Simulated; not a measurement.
Hf2Sb: convergence with k mesh

Input of the first run (k mesh 2 × 2 × 3); the others differ in this setting and in those tied to it:

Contents of input.yaml:

```yaml
crystal:
  lattice:
    - [4.64470112, 0.0, 0.0]
    - [0.0, 4.64470112, 0.0]
    - [0.0, 0.0, 3.06273756]
  atoms:
    - { symbol: Hf, position: [0.5, 0.0, 0.5] }
    - { symbol: Hf, position: [0.0, 0.5, 0.5] }
    - { symbol: Sb, position: [0.0, 0.0, 0.0] }
hamiltonian:
  xc: pbe
  pseudopotentials: { kind: nc }
kpoints:
  mp_grid: { grid: [2, 2, 3] }
scf:
  occupations: { method: fermi_dirac, width: 0.1 }
output:
  forces: true
  stress: true
  eigenvalues: true
```

Potentials or basis: NC.

Run with:

```bash
$ dft run input.yaml --threads 2 --pin off --max-ram 5632MiB --backend cpu --events-out ev --progress --plain --runs-dir out
```

The cell was built by a generator and needn't be a form met in nature.

Hardware: 2 threads of Arm Neoverse V1 (shared host).

| k mesh | energy less the tightest run, at zero smearing (meV/atom) | pressure (GPa) | SCF cycles | CPU time (s) | peak memory (GiB) |
| --- | --- | --- | --- | --- | --- |
| 2 × 2 × 3 | 13.85 | 18.71 | 7 | 5 | 0.41 |
| 3 × 3 × 4 | 25.45 | 19.95 | 8 | 8.1 | 0.43 |
| 4 × 4 × 5 | 20.24 | 20.35 | 8 | 15 | 0.46 |
| 4 × 4 × 6 | 1.74 | 19.66 | 9 | 20 | 0.5 |
| 5 × 5 × 8 | 0.78 | 19.47 | 8 | 30 | 0.53 |
| 7 × 7 × 10 | 2.20 | 19.69 | 8 | 58 | 0.67 |
| 8 × 8 × 12 | -3.10 | 19.49 | 9 | 100 | 0.89 |
| 10 × 10 × 14 | 0.00 | 19.57 | 8 | 160 | 1.2 |

Against the tightest run, the pressure stays within 0.1 GPa from 8 × 8 × 12 on. Not settled before the last step: the energy (to 1 meV/atom). Meshes of other sizes hit other points, so gaps and Fermi surfaces needn't settle smoothly. The tightest run that finished is the yardstick and may itself not be fully converged.

Caveat, for the tightest run too: so large a pressure means that the cell lies far from this level's equilibrium, or that cutoff or potentials fall short. Spin-orbit coupling is left out, which matters for the levels of Hf, Sb.
